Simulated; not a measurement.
Mg2Si in the antifluorite structure, relaxed with r2SCAN in a PAW code. Space group Fm-3m (No. 225), cubic; conventional cell a = 6.338 Å, 21.22 Å³ an atom. Si has 8 Mg at 2.74 Å; Mg has 4 Si at 2.74 Å.

The axes x, y and z are those of this cell:
```
Si Mg
1.0
     0.00000    3.16896    3.16896
     3.16896    0.00000    3.16896
     3.16896    3.16896    0.00000
Si Mg
1 2
Direct
  0.00000 0.00000 0.00000
  0.25000 0.25000 0.25000
  0.75000 0.75000 0.75000
```

Unstrained: With r2SCAN the valence top lies at Γ and the conduction bottom at X, 0.445 eV higher; the smallest vertical gap, at X, is 2.481 eV. HSE06 gives an indirect gap of 0.562 eV, from Γ to X; the least direct gap is 2.538 eV at Γ. Meshes: r2SCAN 8×8×8, HSE06 6×6×6. Strains are changes of length per length, and xy shears are angles. After each strain the atoms were relaxed again with r2SCAN within the symmetry that the strain leaves, so tilts or polar shifts that break it weren't tested; points keep the names that they have in the unstrained zone. The values are computed, spin-unpolarised, and not measurements.

Problem. One strain changed the r2SCAN stress by xx -0.43, yy -0.43, zz -0.43, xy +0.24, xz +0.24, yz +0.24 GPa (compression positive) and the gap by -0.021 eV (r2SCAN), -0.020 eV (HSE06). Which kind of strain was it, and roughly how large?

Solution. Epitaxial +0.5 % in the plane normal to [111], free normal strain -0.23 %. The pattern of the stress gives the kind; the size needs the stiffness, so it is an estimate.

Problem. Estimate what isotropic -2.0 % on every length does to the gap.

Solution. r2SCAN: the gap goes from 0.445 to 0.374 eV (-0.071 eV). HSE06: the gap goes from 0.562 to 0.493 eV (-0.069 eV). The r2SCAN energy rises by 14.7 meV an atom.

Problem. One strain changed the r2SCAN stress by xx +1.48, yy +1.48, zz 0.00 GPa (compression positive) and the gap by -0.061 eV (r2SCAN), -0.059 eV (HSE06). Which kind of strain was it, and roughly how large?

Solution. Epitaxial -1.0 % in the xy plane, free normal strain +0.37 %. The pattern of the stress gives the kind; the size needs the stiffness, so it is an estimate.

Problem. Apply xy shear, engineering strain (angle) +1.0 %. How far does the gap move, against the unstrained cell?

Solution. r2SCAN: the gap goes from 0.445 to 0.404 eV (-0.041 eV); with r2SCAN the top three valence levels at Γ, degenerate before, become 1+1+1 from the top over 55 meV. HSE06: the gap goes from 0.562 to 0.522 eV (-0.040 eV). The r2SCAN energy rises by 0.3 meV an atom.

Problem. One strain changed the r2SCAN stress by xx -2.03, yy -2.03, zz +0.01 GPa (compression positive) and the gap by -0.094 eV (r2SCAN), -0.093 eV (HSE06). Which kind of strain was it, and roughly how large?

Solution. Epitaxial +1.5 % in the xy plane, free normal strain -0.53 %. The pattern of the stress gives the kind; the size needs the stiffness, so it is an estimate.

The meshes of the hybrids are coarse, so their gaps aren't converged to the digits shown.

The splittings at Γ are without spin-orbit coupling, which regroups them where it is of like size or larger.

Wall-clock times with 3 atoms in the input: r2SCAN single point (6 runs), 4 to 6.5 s each; HSE06 single point (6 runs), 64 s to 1.8 min each. They ran on 2 threads (processor not recorded). Each time covers all that its run computed. The program was a development build.
